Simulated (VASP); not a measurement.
Wanted: the native input for a VASP 6.6.1 run.

| Property | Result |
| --- | --- |
| Task | single point |
| Functional | PBE |
| Potentials or basis | VASP PAW PBE potentials, release 64 (Hg, Se) |
| Cutoff | 520 eV |
| k mesh | 6 × 6 × 4 |
| Occupations | fermi-dirac, width 0.02 eV |
| Spin | no spin polarisation |
| Dipole correction | no |
| Further INCAR settings | ALGO = Fast; EDIFF = 1e-07; NBANDS = 26 |

The structure of HgSe lies in POSCAR:

```
HgSe
1.0
    4.4213811816      0.0000000000      0.0000000000
   -2.2106905908      3.8290284231      0.0000000000
    0.0000000000      0.0000000000      6.7993510492
Hg Se
2 2
Direct
    0.3333333333      0.6666666667      0.2500000000
    0.6666666667      0.3333333333      0.7500000000
    0.6666666667      0.3333333333      0.2500000000
    0.3333333333      0.6666666667      0.7500000000
```

The cell was built by a generator and needn't be a form met in nature.

The cell isn't the ideal one: epitaxial_xy strain -2.7%.

One way to write it, as run:

INCAR

```
ALGO = Fast
EDIFF = 1E-7
ENCUT = 520
GGA = PE
ISIF = 2
ISMEAR = -1
LASPH = T
LCHARG = T
LELF = T
LREAL = F
LVHAR = T
LWAVE = F
NBANDS = 26
NELM = 100
PREC = Accurate
SIGMA = 0.02
```

KPOINTS

```
k-points
0
Gamma
  6 6 4
```

Potentials or basis: VASP PAW PBE potentials, release 64 (Hg, Se).

Command:

```sh
$ cat potpaw_PBE.64/Hg/POTCAR potpaw_PBE.64/Se/POTCAR > POTCAR
$ mpirun -np 1 vasp_std > vasp.out
```

It gave:

```
Pressure               : 4.7 GPa
Band gap on the k mesh : none (metal or under the smearing width)
```

Caveat: this functional lacks dispersion, which binds the layers, so the pressure and a relaxed spacing across them are unreliable.

It took 76 s on 1 thread of AMD EPYC 7R13 Processor (Zen 3), on a shared host, peak memory 0.24 GiB.
